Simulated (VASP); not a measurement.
# Nb₃Sn, band structure: which settings are enough?

Nb₃Sn, Pm-3n (no. 223), 8 atoms in the cell. PBE; PAW potentials Sn_d, Nb_sv (PBE set). VASP 6.6.1.

Wanted: band energies at the path's corners within 0.1 eV.

What the run is for: bands; Route: KPOINTS_OPT.

Band energies at the path's corners: the two highest filled and two next bands alone, counted from the Fermi level of the mesh, whose own shifts they hold.

POSCAR:
```
Nb3Sn
1.0
    5.2821000000      0.0000000000      0.0000000000
    0.0000000000      5.2821000000      0.0000000000
    0.0000000000      0.0000000000      5.2821000000
Sn Nb
2 6
Direct
    0.5000000000      0.5000000000      0.5000000000
    0.0000000000      0.0000000000      0.0000000000
    0.0000000000      0.5000000000      0.2500000000
    0.0000000000      0.5000000000      0.7500000000
    0.5000000000      0.2500000000      0.0000000000
    0.7500000000      0.0000000000      0.5000000000
    0.5000000000      0.7500000000      0.0000000000
    0.2500000000      0.0000000000      0.5000000000
```

The series start from Plane-wave cutoff (eV): 340; Smearing width (eV): 0.1; k-point mesh: 6 × 6 × 6; Electronic threshold (eV): 1e-6; Precision mode (PREC): Accurate; Bands in all (NBANDS): 74; Aspherical gradient terms in the spheres (LASPH): yes; Highest l that the mixer handles (LMAXMIX): 4. Each series keeps the choices made before it, and each single choice may use up half of a tolerance.

## Plane-wave cutoff (eV)

| Plane-wave cutoff (eV) | Band energies at the path's corners, largest deviation (eV) |
|---|---|
| 240 | 0.02 |
| 300 | 0.01 |
| 340 | 0.00 |
| 380 | 0.00 |
| 470 | 0.00 |
| 590 (reference) | 0.00 |

## Smearing width (eV)

| Smearing width (eV) | Band energies at the path's corners, largest deviation (eV) | Time (s) |
|---|---|---|
| 0.4 | 0.01 | 33 |
| 0.3 | 0.00 | 33 |
| 0.2 | 0.01 | 36 |
| 0.15 | 0.01 | 41 |
| 0.1 | 0.00 | 33 |
| 0.05 (reference) | 0.00 | 34 |

These runs use the 6 × 6 × 6 mesh, and narrower widths need denser meshes.

## k-point mesh

| k-point mesh | Band energies at the path's corners, largest deviation (eV) | Time (s) |
|---|---|---|
| 2 × 2 × 2 | 0.20 | 27 |
| 3 × 3 × 3 | 0.07 | 28 |
| 4 × 4 × 4 | 0.03 | 36 |
| 5 × 5 × 5 | 0.02 | 34 |
| 6 × 6 × 6 | 0.01 | 33 |
| 7 × 7 × 7 | 0.00 | 37 |
| 8 × 8 × 8 (reference) | 0.00 | 47 |

## Electronic threshold (eV)

| Electronic threshold (eV) | Band energies at the path's corners, largest deviation (eV) | Time (s) |
|---|---|---|
| 0.001 | 0.00 | 25 |
| 0.0001 | 0.00 | 26 |
| 1e-5 | 0.00 | 29 |
| 1e-6 | 0.00 | 36 |
| 1e-7 (reference) | 0.00 | 35 |

## Precision mode (PREC)

| Precision mode (PREC) | Band energies at the path's corners, largest deviation (eV) | Time (s) |
|---|---|---|
| SingleN | 0.00 | 16 |
| Normal | 0.00 | 15 |
| Accurate (reference) | 0.00 | 25 |

## Bands in all (NBANDS)

| Bands in all (NBANDS) | Band energies at the path's corners, largest deviation (eV) | Time (s) |
|---|---|---|
| 58 | 0.01 | 13 |
| 59 | 0.01 | 14 |
| 60 | 0.01 | 13 |
| 62 | 0.01 | 13 |
| 74 | 0.01 | 16 |
| 84 (reference) | 0.00 | 16 |

## Aspherical gradient terms in the spheres (LASPH)

| Aspherical gradient terms in the spheres (LASPH) | Band energies at the path's corners, largest deviation (eV) | Time (s) |
|---|---|---|
| yes | 0.00 | 13 |
| no | 0.00 | 13 |

## Highest l that the mixer handles (LMAXMIX)

| Highest l that the mixer handles (LMAXMIX) | Band energies at the path's corners, largest deviation (eV) | Time (s) |
|---|---|---|
| 4 | 0.00 | 13 |
| 2 | 0.00 | 13 |
| 6 | 0.00 | 13 |

## Question

The rows run from the loosest to the tightest (no order: aspherical gradient terms in the spheres, highest l that the mixer handles). For each series: choose the loosest value from which every tighter one stays within half of the tolerance; where there is no order, keep the first row unless others stay within half of the tolerance and take at least 30 % less time, and then take the fastest.

## Answer

- Plane-wave cutoff (eV): 240
- Smearing width (eV): 0.4
- k-point mesh: 4 × 4 × 4
- Electronic threshold (eV): 0.001
- Precision mode (PREC): SingleN
- Bands in all (NBANDS): 58
- Aspherical gradient terms in the spheres (LASPH): yes
- Highest l that the mixer handles (LMAXMIX): 4

## All choices together

| Input | Band energies at the path's corners, largest deviation (eV) | Time (s) |
|---|---|---|
| the program's defaults (naive) | 0.09 | 20 |
| chosen settings | 0.05 | 13 |
| reference settings throughout | 0.00 | 212 |

The tolerance is met.

## The input

INCAR:
```
SYSTEM = Nb3Sn
GGA = PE ; ISMEAR = 1
SIGMA = 0.4 ; LWAVE = .False.
LCHARG = .False. ; NBANDS = 58
PREC = SingleN ; LASPH = .True.
LREAL = .False. ; ALGO = Normal
EDIFF = 0.001 ; NELM = 120
GGA_COMPAT = .False. ; ENCUT = 240
LMAXMIX = 4 ; KPAR = 4
```

KPOINTS:
```
Automatic mesh
0
Gamma
  4 4 4
  0 0 0
```

KPOINTS_OPT:
```
path GXMGRX,MR
12
line-mode
reciprocal
 0.0000000000  0.0000000000  0.0000000000  G
 0.0000000000  0.5000000000  0.0000000000  X

 0.0000000000  0.5000000000  0.0000000000  X
 0.5000000000  0.5000000000  0.0000000000  M

 0.5000000000  0.5000000000  0.0000000000  M
 0.0000000000  0.0000000000  0.0000000000  G

 0.0000000000  0.0000000000  0.0000000000  G
 0.5000000000  0.5000000000  0.5000000000  R

 0.5000000000  0.5000000000  0.5000000000  R
 0.0000000000  0.5000000000  0.0000000000  X

 0.5000000000  0.5000000000  0.0000000000  M
 0.5000000000  0.5000000000  0.5000000000  R
```

Commands:
```
cat potpaw_PBE.64/Sn_d/POTCAR potpaw_PBE.64/Nb_sv/POTCAR > POTCAR
mpirun -np 4 vasp_std > vasp.out
```

The naive input happens to agree within the tolerance here, in 20 s.

Limits: Spin-orbit coupling is off, though it shifts bands of the heavy elements by a tenth of an eV or more.

The chosen input took VASP 6.6.1 13 s on 4 cores (Intel Xeon 6975P-C (Granite Rapids)), a shared host.

## An input that fails: damping step far too long

It ends without the result that was asked for.

Changes against the starting input:
```
- ALGO = Normal
- NELM = 120
+ ALGO = Damped
+ NELM = 87
+ TIME = 2.0
```
